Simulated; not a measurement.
Computed with an electronic-structure code, DFT PBE, scalar-relativistic, plane waves, PAW. All cells share a 420 eV cutoff and Γ-centred k meshes spaced at most about 0.3 Å⁻¹ (about 0.25 or finer for metals, 2π included). Spin is collinear in cells that carry moments; the others ran without spin or lost their moments.

These are static total energies at zero pressure.

Two relaxed structures of Te₃WCl₂:

A. (parallel moments up to 2.0 μB, with smaller opposite ones on Te)

```yaml
crystal:
  lattice:
    - [4.85247, 0.00000, 0.00000]
    - [-2.42624, 4.20237, 0.00000]
    - [0.00000, 0.00000, 8.72321]
  atoms:
    - { symbol: Te, position: [0.66667, 0.33333, 0.50000] }
    - { symbol: Te, position: [0.00000, 0.00000, 0.50000] }
    - { symbol: Te, position: [0.00000, 0.00000, 0.00000] }
    - { symbol: W, position: [0.66667, 0.33333, 0.00000] }
    - { symbol: Cl, position: [0.33333, 0.66667, 0.18998] }
    - { symbol: Cl, position: [0.33333, 0.66667, 0.81002] }
```

B. (no moments)

```yaml
crystal:
  lattice:
    - [3.62114, 2.09066, 3.48163]
    - [-3.62114, 2.09066, 3.48163]
    - [0.00000, -4.18133, 3.48163]
  atoms:
    - { symbol: Te, position: [0.00000, 0.00000, 0.50000] }
    - { symbol: Te, position: [0.50000, 0.00000, 0.00000] }
    - { symbol: Te, position: [0.00000, 0.50000, 0.00000] }
    - { symbol: W, position: [0.00000, 0.00000, 0.00000] }
    - { symbol: Cl, position: [0.64421, 0.64421, 0.64421] }
    - { symbol: Cl, position: [0.35579, 0.35579, 0.35579] }
```

Problem. Which form is favoured at zero pressure, and by what margin per atom?

Solution. B is lower, by 0.30 eV/atom. A has space group P-6m2 (No. 187), 29.6 Å³/atom and no gap on its mesh; B has space group R-3m (No. 166), 26.4 Å³/atom and no gap. Counting Cl or Te atoms around W (for each partner element, those within 1.25 times its shortest distance or 1.15 times the sum of covalent radii, where it is the nearest in units of that sum or under 1.3; a plus sign parts groups by distance over the sum of covalent radii), A has W 3+6 and B has W 6. A holds Te–Te nets (shortest 2.80 Å); in B the shortest Te–Te distance is 3.62 Å. Their magnetic states differ too. Even the lower one lies +0.25 eV/atom against the reference forms of the elements (uncorrected), so neither is stable at this level. In A, around Te on its first site lie 3 Te at 2.80 Å and 6 Cl at 3.89 Å; W has 3 Te at 2.80 Å and 6 Cl at 3.26 Å; Cl has 3 Te at 3.26 Å, 3 W at 3.26 Å, 1 Cl at 3.31 Å and 6 Te at 3.89 Å; 2 more sites not described. In B, Te has 2 W at 2.72 Å and 2 Cl at 2.88 Å; around W lie 6 Te at 2.72 Å; Cl is surrounded by 3 Te at 2.88 Å and 1 Cl at 3.01 Å. Both come from invented guesses. The lowest form computed isn't among them: it has space group P4/mmm (No. 123), 47.8 Å³/atom and lies 256 meV/atom below the best shown.

No dispersion correction is applied, so the spacing and binding between layers, chains or molecules are poorly described (P-6m2), and this can change margins and order among such cells. These runs have no spin–orbit coupling, which can matter for Te and W. The magnetic state reached may not be the lowest. Cells relaxed within their symmetry can be saddle points. Some types were kept out of the candidates beforehand, so the set may lack a known form.
